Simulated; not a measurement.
Free-standing sheet of LuIBr:

```yaml
crystal:
  lattice:
    - [3.84598, 0.00000, 0.00000]
    - [-1.92299, 3.33072, 0.00000]
    - [0.00000, 0.00000, 32.00000]
  periodic: [true, true, false]
  atoms:
    - { symbol: Lu, position: [0.00000, 0.00000, 0.50251] }
    - { symbol: Br, position: [0.33333, 0.66667, 0.55898] }
    - { symbol: I, position: [0.33333, 0.66667, 0.43850] }
```

Theory: DFT PBE+D3(BJ), scalar-relativistic, plane waves, PAW. Settings: cutoff 420 eV, Γ-centred mesh 12×12×1 on the computed 3-atom cell, Gaussian smearing of 0.01 eV; collinear spin with starting moments 0.3 0.0 0.0 μB. The sheet is isolated along c (Coulomb cut-off).

Without a field its gap is 0.16 eV, between opposite spins; the narrower gap within one spin is about 1.22 eV.

Q: An external electric field is applied along +c with the atoms held. How do the gap, the energy and the largest force respond?

A: 
| field (V/Å) | gap | ΔE (meV/cell) | largest force (eV/Å) |
| --- | --- | --- | --- |
| -0.20 | 0.16 eV | -10.8 | 0.064 |
| +0.10 | 0.16 eV | -0.6 | 0.032 |
| +0.20 | 0.17 eV | -5.3 | 0.064 |
| +0.35 | 0.17 eV | -19.9 | 0.112 |

All gaps are read on the mesh alone.

The state reached may not be the lowest one. Spin-orbit coupling is left out, which matters for the bands of heavy elements. The sheet is a generated trial structure of the 1H type, which may not exist. Gaps are read on the k points sampled, so a band crossing between them can be missed.

The energies follow ΔE = −p·F − ½·α·F² with |p| = 0.014 e·Å and α = 0.404 e·Å²/V a cell (5.8 Å³ as a polarisability volume), for clamped atoms.

Wall-clock times with 3 atoms in the input: PBE+D3(BJ) single point (4 runs), 40 to 42 s each; PBE+D3(BJ) cell relaxation, 67 s. They ran on 4 threads of Arm Neoverse V1. Launch command: `dft run input.yaml --threads 4 --pin off --max-ram 10240MiB --backend cpu --events-out ev --progress --plain --runs-dir out`. This isn't a like-for-like benchmark. The hosts were shared with other jobs. The program was a development build.
